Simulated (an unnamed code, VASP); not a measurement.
SnS in VASP and in the unnamed code

Contents of INCAR:

```
  PREC = Accurate
  ENCUT = 600
  EDIFF = 1E-6
  ISMEAR = -1
  SIGMA = 0.05
  LREAL = F
  LASPH = T
  NELM = 80
  ALGO = Fast
  ISIF = 3
  LWAVE = F
  LCHARG = F
  GGA = RE
  IBRION = 2
  NSW = 40
  EDIFFG = -0.01
```

Contents of KPOINTS:

```
Automatic mesh
0
Gamma
  7 7 7
```

Contents of POSCAR:

```
SnS
1.0
    3.6631762100      0.0000000000      0.0000000000
    0.0000000000      3.6631762100      0.0000000000
    0.0000000000      0.0000000000      3.6631762100
Sn S
1 1
Direct
    0.0000000000      0.0000000000      0.0000000000
    0.5000000000      0.5000000000      0.5000000000
```

The input input.yaml:

```yaml
crystal:
  lattice:
    - [3.66317621, 0.0, 0.0]
    - [0.0, 3.66317621, 0.0]
    - [0.0, 0.0, 3.66317621]
  atoms:
    - { symbol: Sn, position: [0.0, 0.0, 0.0] }
    - { symbol: S, position: [0.5, 0.5, 0.5] }
hamiltonian:
  xc: revpbe
  pseudopotentials: { kind: paw }
kpoints:
  mp_grid: { grid: [7, 7, 7] }
scf:
  occupations: { method: fermi_dirac, width: 0.05 }
output:
  forces: true
  stress: true
  eigenvalues: true
relax:
  f_tol: 0.01
  max_steps: 40
  cell: { stress_tol: 0.05 }
```

The cell was built by a generator and needn't be a form met in nature.

Alike in both runs: task relaxation of cell and atoms; functional revPBE; k mesh 7 × 7 × 7; occupations fermi-dirac, width 0.05 eV; no spin polarisation.

```csv
,VASP,unnamed code
version,VASP 6.6.1,unnamed code
potentials or method,"VASP PAW PBE potentials, release 64 (Sn_d, S)",unnamed-code PAW
plane-wave cutoff (eV),600,420
valence electrons in the cell,20,20
```

|  | VASP | unnamed code | unnamed code less VASP |
| --- | --- | --- | --- |
| gap on the k mesh at the Fermi level, each at its own relaxed structure (eV) | none | none | - |
| relaxed volume (Å³/atom) | 22.92 | 22.93 | +0.011 |
| relaxed cell length with the largest relative difference (Å) | 3.579 | 3.580 | +0.0006 |
| energy change over the relaxation (meV/atom) | -19 | -19 | +0.4 |

A gap of «none» marks a metal or a gap that the smearing closes.

Caveats: the PAW data sets were made with another functional, which shifts forces and pressure a little (VASP); the plane-wave basis is chosen anew once the cell has moved, so the energies of steps on either side of that aren't comparable (unnamed code); the PAW data sets come from PBE, with cores solved anew for the run's functional, which leaves a small shift of forces and pressure (unnamed code).

Time and hardware:

|  | VASP | unnamed code |
| --- | --- | --- |
| wall time | not given | 2.5 s |
| run on | 1 core | 2 threads |
| processor | Intel Xeon 6975P-C (Granite Rapids) | Arm Neoverse V2 |
| launch command | `mpirun -np 1 vasp_std > vasp.out` | `dft run input.yaml --threads 2 --pin off --max-ram 5632MiB --backend cpu --events-out ev --progress --plain --runs-dir out` |

Each time is that of a single run on a host shared with other jobs, which can slow it. The unnamed code's time covers its whole relaxation, of 5 steps. The unnamed code was a development build.
